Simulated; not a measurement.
Computed with DFT PBE, scalar-relativistic, plane waves, PAW. Cutoff 420 eV, Γ-centred meshes of about 0.25 Å⁻¹ or finer for metals and 0.3 Å⁻¹ for insulators (2π included), Gaussian smearing. No spin polarisation.

All energies are static (0 K, no zero-point motion).

Compare these two cells of ZrHgSb3S3, each relaxed at this level.

A.

```xyz
8
Lattice="3.0996 -6.3756 0.0000 3.0996 6.3756 0.0000 -2.2244 0.0000 5.0661" Properties=species:S:1:pos:R:3 pbc="T T T"
Zr    0.0000    0.0000    0.0000
Hg    1.9874    0.0000    2.5331
Sb    0.4376    3.1878    2.5331
Sb    0.4376   -3.1878    2.5331
Sb    3.0996    0.0000    0.0000
S     3.0996    3.9095    0.0000
S     3.0996   -3.9095    0.0000
S    -1.1122    0.0000    2.5331
```

B.

```xyz
8
Lattice="3.1914 -4.0245 0.0000 3.1914 4.0245 0.0000 0.0000 0.0000 8.7383" Properties=species:S:1:pos:R:3 pbc="T T T"
Zr    0.0000    0.0000    5.6689
Hg    3.1914    0.0000    1.3392
Sb    3.1914    2.3140    8.2897
Sb    3.1914   -2.3140    8.2897
Sb    3.1914    0.0000    5.6412
S     3.1914    2.1424    4.2107
S     3.1914   -2.1424    4.2107
S     0.0000    0.0000    1.3576
```

Task: Which is lower in energy, and by how much?

Result: B is lower, by 35 meV/atom. A has space group C2/m (No. 12), 25.0 Å³/atom and no gap on its mesh; B has space group Cmm2 (No. 35), 28.1 Å³/atom and no gap. The shortest distance is 2.47 Å (Zr–S) in A and 2.38 Å (Zr–S) in B. The lower one is the more open, so pressure narrows the difference. In A, Zr has 2 S at 2.47 Å, 2 S at 2.77 Å, 2 Sb at 3.10 Å and 2 Hg at 3.22 Å; Hg is surrounded by 2 Sb at 2.77 Å, 2 S at 3.10 Å, 2 Zr at 3.22 Å and 4 Sb at 3.54 Å; Sb on a site of symmetry -1 has 2 S at 2.67 Å, 2 Sb at 3.10 Å, 2 Hg at 3.54 Å, 2 S at 3.54 Å and 2 S at 3.74 Å; S on a site of symmetry 2 has 1 Zr at 2.47 Å and 2 Sb at 2.67 Å; 2 more sites not described. In B, Zr is surrounded by 2 S at 2.38 Å and 4 Sb at 3.13–3.19 Å; Hg has 2 Sb at 2.92 Å, 2 S at 3.19 Å and 2 S at 3.58 Å; Sb on a site of symmetry m has 1 S at 2.49 Å, 1 Hg at 2.92 Å and 1 Zr at 3.13 Å; S on a site of symmetry m is surrounded by 1 Zr at 2.38 Å, 1 Sb at 2.58 Å, 2 S at 3.20 Å, 1 S at 3.42 Å and 1 Hg at 3.58 Å; 2 more sites not described. Both come from trial cells of a structure search, whose lowest cell (R3m, 48.8 Å³/atom) lies 84 meV/atom below the lower of the two.

Weakly bound directions are ill-defined at this level, which has no dispersion term (Cmm2), and this can change margins and order among such cells. Spin–orbit coupling, which can matter for Hg and Sb, is left out. In C2/m, Cmm2 an odd number of electrons in the primitive cell allows no gap without spin; a larger cell or a magnetic state could open one. Trial moments fell under 0.15 μB along the way in C2/m and Cmm2; another start might hold them. Cells relaxed within their symmetry can be saddle points. Some candidate types were left out of the draw beforehand, so a known form may be missing.

Wall-clock times with 8 atoms in the input, where recorded: PBE single point (2 runs), 56 to 71 s each; PBE cell relaxation (3 runs), 4.6 to 11 min each. They ran on one thread of Arm Neoverse V1. Launch command: `dft run input.yaml --threads 1 --pin off --max-ram 2560MiB --backend cpu --events-out ev --progress --plain --runs-dir out`. Each time covers all that its run computed. The hosts were shared, so the times are rough. The program was a development build.
